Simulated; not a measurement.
# Formation energy of VSb₂ (CdI2-type structure)

Level of theory: DFT, PBEsol, scalar-relativistic, collinear spin; plane waves to 420 eV with PAW datasets, Γ-centred 10×10×6 mesh, 0.05 eV Gaussian smearing; PAW files: the program's generated set soft_2.

The start was a prototype's sites filled with these elements. The Crystallography Open Database lists the compound in space group I4/mcm, so this is a trial structure.

Symmetry: P-3m1, No. 164, trigonal system. The conventional cell has a = 3.394 Å, b = 3.394 Å, c = 6.305 Å, α = 90.00°, β = 90.00°, γ = 120.00°. V (site symmetry -3m) has 6 Sb at 2.68 Å as nearest neighbours. Sb (site symmetry 3m) is surrounded by 3 V at 2.68 Å. (Neighbours are counted to 15 % beyond the shortest distance.)

The elements were computed in their standard states with the same datasets, cutoff and functional. Total energies depend on the potentials used, so only differences within one code and one set of settings carry meaning.

Energy of the relaxed cell (3 atoms, smearing extrapolated to zero): -15701.364 eV. Elements, in eV/atom: V -2885.290, Sb -6408.086.

Q: What is the formation energy?

A: [-15701.364 − (1 × -2885.290 + 2 × -6408.086)] / 3 = 0.03 eV/atom, or 3 kJ per mole of atoms.

The value is for 0 K, without zero-point energy. A positive value means that this structure is unstable even against the elements at this level.

With 43 valence electrons in the calculation's cell and no magnetic order, the bands, two electrons each, can't all be full or empty: band theory demands a metal. (Only strong correlation, outside this picture, could make a Mott insulator of it.)

These numbers lack spin–orbit coupling. The starting moments died out; a magnetic state reached from other starts isn't excluded.

Cost: the run behind this (3 atoms in its input, 2 SCF iterations) took 15 s on 4 threads (processor not recorded). The program was a development build.
